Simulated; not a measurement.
Theory: DFT PBE, scalar-relativistic, plane waves, PAW. All cells share a 420 eV cutoff and Γ-centred k meshes spaced at most about 0.3 Å⁻¹ (about 0.25 or finer for metals, 2π included). Spin is collinear.

Each guess is relaxed in cell and atoms at zero pressure, on a coarse mesh first where it starts far from rest and then on a converged one. The steps can't lower the symmetry of the start, but it can rise. Energies are static (0 K, no zero-point motion).

Two unrelaxed guesses for TaTiF4:

Guess 1. (collinear spin from parallel moments)

Space group P4/mmm (No. 123). a = 3.482 Å, b = 3.482 Å, c = 6.713 Å, α = 90.00°, β = 90.00°, γ = 90.00°
| atom | site | symmetry | x | y | z |
| --- | --- | --- | --- | --- | --- |
| Ti | 1b | 4/mmm | 0.0000 | 0.0000 | 0.5000 |
| Ta | 1a | 4/mmm | 0.0000 | 0.0000 | 0.0000 |
| F | 1c | 4/mmm | 0.5000 | 0.5000 | 0.0000 |
| F | 2h | 4mm | 0.5000 | 0.5000 | 0.3131 |
| F | 1d | 4/mmm | 0.5000 | 0.5000 | 0.5000 |

Guess 2. (collinear spin from parallel moments)

Space group F-43m (No. 216). a = 6.862 Å, b = 6.862 Å, c = 6.862 Å, α = 90.00°, β = 90.00°, γ = 90.00°
```csv
atom,site,symmetry,x,y,z
Ti,4c,-43m,0.2500,0.2500,0.2500
Ta,4b,-43m,0.5000,0.0000,0.0000
F,16e,.3m,0.3754,0.1246,0.6246
```

Question: Do they relax into the same structure? If not, which is lower?

Answer: No. Guess 1 ends lower, by 290 meV/atom. Guess 1: P4/mmm at 13.6 Å³/atom → P4/mmm at 14.1 Å³/atom; Guess 2: F-43m at 13.5 Å³/atom → F-43m at 11.0 Å³/atom. Counting F atoms around Ta and Ti (those within 1.25 times the shortest such distance or 1.15 times the sum of covalent radii; the shortest distance is added where it is long for a bond), the end of guess 1 has Ta 4, Ti 4 and the end of guess 2 has Ta 12, Ti 12 from 2.7 Å. End of guess 1. Conventional cell: a = 3.026 Å, c = 9.211 Å. Ti has 4 F at 2.14 Å; around Ta lie 4 F at 2.14 Å and 4 Ta at 3.03 Å; F on a site of symmetry 4/mmm is surrounded by 4 Ta at 2.14 Å and 2 F at 2.28 Å; 2 more sites not described. End of guess 2. Conventional cell: a = 6.420 Å. Ti is surrounded by 12 F at 2.66 Å and 4 Ta at 2.78 Å; Ta has 12 F at 2.66 Å and 4 Ti at 2.78 Å; around F lie 6 F at 2.27 Å, 3 Ta at 2.66 Å and 3 Ti at 2.66 Å.

Ends held by symmetry can be saddle points. These runs have no spin–orbit coupling, which can matter for Ta. In such compounds of Ti a zero gap at this level may well be an artefact, since no Hubbard U is applied. Another magnetic order may lie lower.
